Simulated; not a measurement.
This TaAl3N4 structure is the end of a relaxation. The cell was found from a structure generator's guess, not taken from experiment.

Method: DFT PBE, scalar-relativistic, plane waves, PAW. Cutoff 420 eV, Γ-centred mesh, Gaussian smearing, no spin polarisation.

```xyz
8
Lattice="5.7539 0.0000 0.0000 -2.8770 4.9830 0.0000 0.0000 0.0000 2.6962" Properties=species:S:1:pos:R:3 pbc="T T T"
Ta    0.0000    3.3220    1.3481
Al    2.8770    3.2559    1.3481
Al    4.2582    0.8636    1.3481
Al    1.4957    0.8636    1.3481
N    -1.4669    4.1689    0.0000
N     0.0000    1.6282    0.0000
N     1.4669    4.1689    0.0000
N     2.8770    1.6610    0.0000
```

The zero of energy is the elements' standard structures at the same level (N₂ as a molecule); no fitted shifts are applied.

Q: Find its symmetry and describe it.

A: P-6m2 (No. 187), with Ta and Al ordered on tungsten carbide sites. Conventional cell: a = 5.754 Å, c = 2.696 Å. Around Ta lie 6 N at 2.16 Å, 2 Ta at 2.70 Å and 6 Al at 2.88 Å; around Al lie 6 N at 2.09–2.15 Å, 4 Al at 2.70–2.76 Å and 2 Ta at 2.88 Å; around N on a site of symmetry mm2 lie 4 Al at 2.15 Å and 2 Ta at 2.16 Å; N on a site of symmetry -6m2 is surrounded by 6 Al at 2.09 Å.

Q: What is its formation energy per atom?

A: −0.58 eV/atom.

Q: Is it a metal?

A: Yes, bands cross the Fermi level on the 12×12×14 mesh.

The last run used a 12×12×14 mesh (in the run's order of axes) for its 8-atom cell and Gaussian smearing of 0.10 eV. These runs have no spin–orbit coupling, which can matter for Ta. A structure relaxed within its symmetry needn't be a true minimum. Another cell of TaAl3N4 relaxed alike, in P-3m1, lies 0.39 eV/atom lower, so this cell isn't the stable form at this level.

Wall time of the runs with 8 atoms in the input, where recorded: PBE single point (3 runs), 6.4 to 49 s each; PBE cell relaxation (4 runs), 26 s to 5.1 min each. They ran on one thread of Intel Xeon at 2.5 GHz (Skylake/Cascade Lake). Launch command: `dft run input.yaml --threads 1 --pin off --max-ram 2560MiB --backend cpu --events-out ev --progress --plain --runs-dir out`. This isn't a like-for-like benchmark. The hosts were shared with other jobs. The program was a development build.
